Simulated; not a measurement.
**Energy ranking of Cu4Bi2S structures**

All numbers below come from an electronic-structure code, DFT PBE, scalar-relativistic, plane waves, PAW. Settings: cutoff 420 eV, Γ-centred meshes spaced at most about 0.3 Å⁻¹, and about 0.25 Å⁻¹ or finer for metals (2π included), Gaussian smearing. No spin polarisation.

The zero of energy is the elements' standard structures at the same level; no fitted shifts are applied.

These are static total energies at zero pressure. The comparison covers the computed candidates alone. These runs have no spin–orbit coupling, which can matter for Bi. No Hubbard U is applied to the 3d shell of Cu. The reference form of S is held partly by dispersion forces, which this level lacks.

Invented guesses were relaxed alike, and ends that match in structure were merged. ΔE counts from the first row. Coordination counts Bi or Cu atoms around S (for each partner element, those within 1.25 times its shortest distance or 1.15 times the sum of covalent radii, where it is the nearest in units of that sum or under 1.3; the shortest distance is added where it exceeds 1.18 times the sum of covalent radii). The ends were matched against large subsets of the Crystallography Open Database and the Materials Project, so a missing match doesn't prove that a structure is unreported.

```tsv
#	reached from	type and space group	atoms	Å³/atom	coordination	ΔE (meV/atom)	gap on mesh (eV)	in databases
1	random cell	P-3m1 (No. 164)	7	19.2	S 6 from 3.1 Å	0	0.00	no match
2	random cell	P6/mmm (No. 191)	7	22.6	S 6	21	0.00	no match
3	random cell	F-43m (No. 216)	7	20.6	S 4	62	0.00	no match
4	ZrV2Ga4 type (I4/mmm)	I4/mmm (No. 139)	7	19.3	S 4	88	0.00	no match
5	K2PdBr4 type (P4/mmm)	P4/mmm (No. 123)	7	19.5	S 4	127	0.00	no match
```

The lowest: Space group P-3m1 (No. 164), trigonal, a = 4.119 Å, c = 9.137 Å. Around Cu on its first site lie 6 Cu at 2.50–2.51 Å, 3 Cu at 2.85 Å, 1 Bi at 3.02 Å and 3 Bi at 3.27 Å; Cu on its second site is surrounded by 4 Cu at 2.37–2.51 Å, 3 Bi at 2.78 Å, 3 Cu at 2.85 Å and 1 S at 3.38 Å; Bi has 3 Cu at 2.78 Å, 1 Cu at 3.02 Å, 3 S at 3.07 Å and 3 Cu at 3.27 Å; S has 6 Bi at 3.07 Å and 2 Cu at 3.38 Å. Its energy over the elements is +0.10 eV/atom. It can't be a ground state, since the elements alone are lower. An observed structure of this formula, if there is one, may be missing.

```cif
data_structure
_symmetry_space_group_name_H-M 'P-3m1'
_symmetry_Int_Tables_number 164
_cell_length_a 4.1186
_cell_length_b 4.1186
_cell_length_c 9.1369
_cell_angle_alpha 90.000
_cell_angle_beta 90.000
_cell_angle_gamma 120.000
_cell_volume 134.22
loop_
_atom_site_label
_atom_site_type_symbol
_atom_site_symmetry_multiplicity
_atom_site_Wyckoff_symbol
_atom_site_fract_x
_atom_site_fract_y
_atom_site_fract_z
_atom_site_occupancy
Cu1 Cu 2 d 0.33333 0.66667 0.95792 1
Cu2 Cu 2 c 0.00000 0.00000 0.12961 1
Bi1 Bi 2 d 0.33333 0.66667 0.28795 1
S1 S 1 b 0.00000 0.00000 0.50000 1
```

The second: Space group P6/mmm (No. 191), hexagonal, a = 4.177 Å, c = 10.465 Å. Cu on its first site has 3 S at 2.41 Å and 3 Cu at 2.41 Å; Cu on its second site has 3 Cu at 2.41 Å and 6 Bi at 2.90 Å; Bi has 6 Cu at 2.90 Å, 1 Bi at 3.23 Å and 1 S at 3.62 Å; S has 6 Cu at 2.41 Å and 2 Bi at 3.62 Å. Counting Bi or Cu atoms around S, the first has S 6 from 3.1 Å and the second has S 6. Cells relaxed within their symmetry can be saddle points.

```xyz
7
Lattice="4.1766 0.0000 0.0000 -2.0883 3.6171 0.0000 0.0000 0.0000 10.4653" Properties=species:S:1:pos:R:3 pbc="T T T"
Cu    0.0000    2.4114    0.0000
Cu    2.0883    1.2057    0.0000
Cu    0.0000    2.4114    5.2327
Cu    2.0883    1.2057    5.2327
Bi    0.0000    0.0000    6.8473
Bi    0.0000    0.0000    3.6180
S     0.0000    0.0000    0.0000
```

Some candidate types were left out of the draw beforehand, so a known form may be missing.
